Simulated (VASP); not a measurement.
Set up this calculation in VASP 6.6.1, as the native input.

```
Task                   : single point
Functional             : PBE
Potentials or basis    : VASP PAW PBE potentials, release 64 (Zn, Se)
Cutoff                 : 520 eV
k mesh                 : 9 × 9 × 9
Occupations            : gaussian, width 0.02 eV
Spin                   : no spin polarisation
Dipole correction      : no
Further INCAR settings : ALGO = Normal; EDIFF = 1e-07; NBANDS = 16
```

The structure of ZnSe lies in POSCAR:

```
ZnSe
1.0
    0.0468278286      2.9003465265      2.9003465265
    2.9003465265      0.0468278286      2.9003465265
    2.9003465265      2.9003465265      0.0468278286
Zn Se
1 1
Direct
    0.0012118169      0.0012118169      0.0012118169
    0.2487881831      0.2487881831      0.2487881831
```

The cell was built by a generator and isn't the measured one.

The cell isn't the ideal one: strained cell.

The input as run:

INCAR

```
PREC = Accurate
ENCUT = 520
EDIFF = 1E-7
ISMEAR = 0
SIGMA = 0.02
LREAL = False
LASPH = True
NELM = 100
ALGO = Normal
ISIF = 2
LWAVE = False
LCHARG = True
GGA = PE
LELF = True
LVHAR = True
NBANDS = 16
```

KPOINTS

```
Automatic mesh
0
Gamma
  9 9 9
```

Potentials or basis: VASP PAW PBE potentials, release 64 (Zn, Se).

The run is started by

```sh
$ cat potpaw_PBE.64/Zn/POTCAR potpaw_PBE.64/Se/POTCAR > POTCAR
$ mpirun -np 1 vasp_std > vasp.out
```

Results of the run:

* Pressure: -0.4 GPa
* Band gap on the k mesh: 1.06 eV, direct

Wall time 22 s on 1 thread of Intel(R) Xeon(R) 6975P-C (Granite Rapids) (shared host), peak memory 0.21 GiB.
